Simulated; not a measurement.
# Bands of PtS

```yaml
crystal:
  lattice:
    - [0.00000, 2.52436, 2.52436]
    - [2.52436, 0.00000, 2.52436]
    - [2.52436, 2.52436, 0.00000]
  atoms:
    - { symbol: Pt, position: [0.00000, 0.00000, 0.00000] }
    - { symbol: S, position: [0.50000, 0.50000, 0.50000] }
```

Atoms are numbered in the order listed.

The cell was built from the rocksalt type and relaxed in the same program, and has space group Fm-3m; it needn't be a known or the stable phase.

No spin–orbit coupling, which matters for the heavy atoms here.

Computed with DFT, PBE, all-electron LAPW, scalar-relativistic.

Settings: a Γ-centred 13×13×13 k mesh, Fermi–Dirac smearing of 0.05 eV, basis error target 0.5 meV/atom, no spin polarisation.

Points in fractions of the reciprocal vectors of this cell: Γ (0, 0, 0), X (0.5, 0, 0.5), U (0.625, 0.25, 0.625), K (0.375, 0.375, 0.75), L (0.5, 0.5, 0.5), W (0.5, 0.25, 0.75). The path joins them by straight lines in the order Γ–X–U–K–Γ–L–W–X; legs that retrace an earlier one aren't tabulated. Energies are in eV from the Fermi level.

Question: Metal or insulator at this level of theory?

Answer: No gap opens: metallic or semimetallic.

Question: Tabulate bands 27 to 32, counted from the lowest band of the run, along the path.

Answer: 
```tsv
k (1/Å)	point	band 27	band 28	band 29	band 30	band 31	band 32
0.00	Γ	-2.07	-2.07	-2.07	1.95	10.65	11.49
0.31		-1.59	-1.59	-1.17	3.62	9.83	10.55
0.62		-1.15	-1.15	-0.47	4.81	7.98	9.30
0.93		-1.41	-1.41	-0.06	1.27	9.11	10.45
1.24	X	-1.74	-1.74	-1.01	0.56	9.07	11.18
1.35		-1.75	-1.72	-1.02	0.81	8.99	10.93
1.46		-1.73	-1.65	-1.06	1.45	8.75	10.38
1.57		-1.55	-1.12	-0.95	2.28	8.40	9.75
1.68	U	-1.43	-1.22	-0.13	3.14	7.99	9.14
1.88		-1.59	-1.01	-0.18	4.19	7.64	8.79
2.07		-1.73	-0.63	-0.60	5.35	6.95	8.62
2.26		-1.59	-1.01	-0.18	4.19	7.64	8.79
2.45	K	-1.43	-1.22	-0.13	3.14	7.99	9.14
2.78		-1.51	-1.06	2.22	4.83	7.31	7.89
3.11		-1.55	-1.07	2.13	5.51	7.28	7.95
3.44		-1.91	-1.58	-0.26	3.56	9.28	9.80
3.77	Γ	-2.07	-2.07	-2.07	1.95	10.65	11.49
4.04		-2.29	-0.99	-0.99	3.07	9.40	10.94
4.31		-2.17	0.64	0.64	4.62	7.76	9.12
4.57		-1.79	2.15	2.15	4.02	7.22	7.22
4.84	L	-1.55	2.92	2.92	3.36	6.31	6.31
5.06		-1.62	1.85	2.33	4.25	6.00	7.02
5.28		-1.72	0.54	0.91	5.49	5.59	8.48
5.50		-1.73	-0.63	-0.60	5.35	6.95	8.62
5.72	W	-1.74	-1.63	-1.23	5.26	8.32	8.52
5.88		-1.74	-1.71	-1.18	4.14	8.42	9.00
6.04		-1.74	-1.71	-1.09	2.42	8.62	9.81
6.19		-1.74	-1.72	-1.03	1.07	8.92	10.71
6.35	X	-1.74	-1.74	-1.01	0.56	9.07	11.18
```

The run behind this (2 atoms in its input) needed 40 s of wall time on one thread (processor not recorded). The program was a development build.
